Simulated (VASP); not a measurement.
# Settings for Ge: surface energy

Ge, slab, 12 atoms in the cell. R2SCAN; PAW potentials Ge_d (PBE set). VASP 6.6.1.

Wanted: surface energy within 0.02 J/m²; top spacing change within 0.8 % of the bulk spacing; face levels within 0.05 eV.

Crystal: Ge, P6_3/mmc; Vacuum (Å): 12; k-point spacing in the plane (1/Å): 0.35; Face: (1 0 0).

Face levels: vacuum level at each face, counted from the Fermi level.

## Free planes on each face

| Free planes on each face | Surface energy (J/m²) | Top spacing change (% of the bulk spacing) | Face levels, largest deviation (eV) |
|---|---|---|---|
| 1 | 1.098 | -11.58 | 0.013 |
| 2 | 1.092 | -12.04 | 0.000 |
| all (reference) | 1.091 | -12.15 | 0.000 |

Chosen: 2, the loosest value from which every tighter one stays within half of the tolerance.

## All choices together

| Input | Surface energy (J/m²) | Top spacing change (% of the bulk spacing) | Face levels, largest deviation (eV) |
|---|---|---|---|
| program defaults, thin vacuum, coarse mesh (naive) | 1.091 | -9.35 | 0.140 |
| chosen settings | 1.092 | -12.04 | 0.000 |
| reference settings throughout | 1.091 | -12.15 | 0.000 |

The chosen settings stay within the tolerance of the reference run, but the reference itself isn't shown to be converged in: EDIFFG, SCF threshold EDIFF (eV), Cutoff ENCUT (eV), atomic planes.

Values of the reference run: Face levels: 4.925, 4.925 eV.

## The input

INCAR.step1:
```
SYSTEM = Ge
PREC = Accurate
ENCUT = 400
EDIFF = 1E-6
ISMEAR = 0
SIGMA = 0.05
LREAL = .False.
LASPH = .True.
ALGO = Normal
NELM = 120
LWAVE = .False.
LCHARG = .False.
METAGGA = R2SCAN
LMIXTAU = .True.
KPAR = 8
```

INCAR.step2, as INCAR.step1 but for:
```
- KPAR = 8
```

INCAR.step3, as INCAR.step2 but for:
```
+ LVHAR = .True.
+ LVACPOTAV = .True.
+ LDIPOL = .True.
+ IDIPOL = 3
+ DIPOL = 0.5 0.5 0.5
+ IBRION = 2
+ NSW = 80
+ EDIFFG = -0.02
+ ISIF = 2
```

KPOINTS.step1:
```
Automatic mesh
0
Gamma
  5 3 16
  0 0 0
```

KPOINTS.step2:
```
Automatic mesh
0
Gamma
  5 3 1
  0 0 0
```

POSCAR.step1:
```
Ge
1.0
    3.9935116183      0.0000000000      0.0000000000
    0.0000000000      6.5909834505      0.0000000000
    1.9967558092      0.0000000000      3.4584825118
Ge
4
Direct
    0.3333333300      0.9370987500      0.3333333300
    0.6666666700      0.4370987500      0.6666666700
    0.3333333300      0.5629011786      0.3333333300
    0.6666666700      0.0629011786      0.6666666700
```

POSCAR.step2:
```
Ge
1.0
    3.9935116183      0.0000000000      0.0000000000
    0.0000000000      6.5909834505      0.0000000000
    0.0000000000      0.0000000000     20.0697925505
Ge
12
Direct
    0.4999999950      0.9370987500      0.2989567523
    0.0000000050      0.4370987500      0.3563976812
    0.4999999950      0.5629011786      0.2989567523
    0.0000000050      0.0629011786      0.3563976812
    0.9999999950      0.9370987500      0.4712795355
    0.5000000050      0.4370987500      0.5287204645
    0.9999999950      0.5629011786      0.4712795355
    0.5000000050      0.0629011786      0.5287204645
    0.4999999950      0.9370987500      0.6436023188
    0.0000000050      0.4370987500      0.7010432477
    0.4999999950      0.5629011786      0.6436023188
    0.0000000050      0.0629011786      0.7010432477
```

POSCAR.step3:
```
Ge
1.0
    3.9935116183      0.0000000000      0.0000000000
    0.0000000000      6.5909834505      0.0000000000
    0.0000000000      0.0000000000     20.0697925505
Ge
12
Selective dynamics
Direct
    0.4999999950      0.9370987500      0.2989567523  T T T
    0.0000000050      0.4370987500      0.3563976812  T T T
    0.4999999950      0.5629011786      0.2989567523  T T T
    0.0000000050      0.0629011786      0.3563976812  T T T
    0.9999999950      0.9370987500      0.4712795355  F F F
    0.5000000050      0.4370987500      0.5287204645  F F F
    0.9999999950      0.5629011786      0.4712795355  F F F
    0.5000000050      0.0629011786      0.5287204645  F F F
    0.4999999950      0.9370987500      0.6436023188  T T T
    0.0000000050      0.4370987500      0.7010432477  T T T
    0.4999999950      0.5629011786      0.6436023188  T T T
    0.0000000050      0.0629011786      0.7010432477  T T T
```

Commands (each step's output is kept before the next begins):
```
cat potpaw_PBE.64/Ge_d/POTCAR > POTCAR
cp INCAR.step1 INCAR
cp KPOINTS.step1 KPOINTS
cp POSCAR.step1 POSCAR
mpirun -np 8 vasp_std > vasp.out
rm WAVECAR CHG
cp INCAR.step2 INCAR
cp KPOINTS.step2 KPOINTS
cp POSCAR.step2 POSCAR
mpirun -np 8 vasp_std > vasp.out
rm WAVECAR CHG
cp INCAR.step3 INCAR
cp POSCAR.step3 POSCAR
mpirun -np 8 vasp_std > vasp.out
```

The chosen input took VASP 6.6.1 1551 s on 8 cores (Intel Xeon 6975P-C (Granite Rapids)), a shared host.
